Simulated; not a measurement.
A generator proposed this cell of TiAl₂N₃.

```cif
data_structure
_symmetry_space_group_name_H-M 'P-3m1'
_symmetry_Int_Tables_number 164
_cell_length_a 3.3018
_cell_length_b 3.3018
_cell_length_c 8.0877
_cell_angle_alpha 90.000
_cell_angle_beta 90.000
_cell_angle_gamma 120.000
_cell_volume 76.36
loop_
_atom_site_label
_atom_site_type_symbol
_atom_site_symmetry_multiplicity
_atom_site_Wyckoff_symbol
_atom_site_fract_x
_atom_site_fract_y
_atom_site_fract_z
_atom_site_occupancy
Ti1 Ti 1 b 0.00000 0.00000 0.50000 1
Al1 Al 2 d 0.66667 0.33333 0.83333 1
N1 N 2 d 0.33333 0.66667 0.66667 1
N2 N 1 a 0.00000 0.00000 0.00000 1
```

The calculation used DFT PBE, scalar-relativistic, plane waves, PAW. Cutoff 420 eV; k points 6×6×2 on the computed 6-atom cell (Γ-centred); Gaussian smearing, width 0.10 eV; collinear spin from starting moments 1.0 0.0 0.0 0.0 0.0 0.0 μB.

Formation energies are uncorrected and refer to the elements' standard structures at the same level (N₂ as a molecule).

Problem. How far from equilibrium is it?

Solution. The pressure is -41.4 GPa (the mean over three directions, positive in compression), the largest force is 0.63 eV/Å, and the energy is −0.56 eV/atom against the elements. The shortest distance is 2.33 Å.

Problem. How much does it gain on relaxing, and where does it end?

Solution. Relaxing gains about 0.73 eV/atom (the start's value is from the coarse mesh, so the gain is rough) in 16 ionic steps and ends at −1.29 eV/atom on the finer mesh. The symmetry stays P-3m1 (No. 164). The volume per atom shrinks by 30.4 %, from 12.7 to 8.9 Å³. The shortest distance goes from 2.33 Å (Al–N and Ti–N) to 2.03 Å (Al–N). Conventional cell: a = 2.906 Å, c = 7.266 Å. Around Ti lie 6 N at 2.13 Å, 6 Ti at 2.91 Å and 6 Al at 2.97 Å; Al has 6 N at 2.03–2.05 Å, 9 Al at 2.89–2.91 Å and 3 Ti at 2.97 Å; around N on a site of symmetry 3m lie 3 Al at 2.03 Å and 3 Ti at 2.13 Å; 1 more site not described.

The last run used a 12×12×6 mesh (in the run's order of axes) for its 6-atom cell and Gaussian smearing of 0.10 eV. The relaxation can't lower the symmetry of the start. Symmetry constrained the relaxation, so the result can be a saddle point.

Wall times with 6 atoms in the input, where recorded: PBE single point, 5.3 s; PBE cell relaxation (3 runs), 4.6 to 46 s each. They ran on one thread of Intel Xeon Platinum 8259CL (Skylake/Cascade Lake). Launch command: `dft run input.yaml --threads 1 --pin off --max-ram 2560MiB --backend cpu --events-out ev --progress --plain --runs-dir out`. This isn't a like-for-like benchmark. The hosts were shared, so the times are rough. The program was a development build.
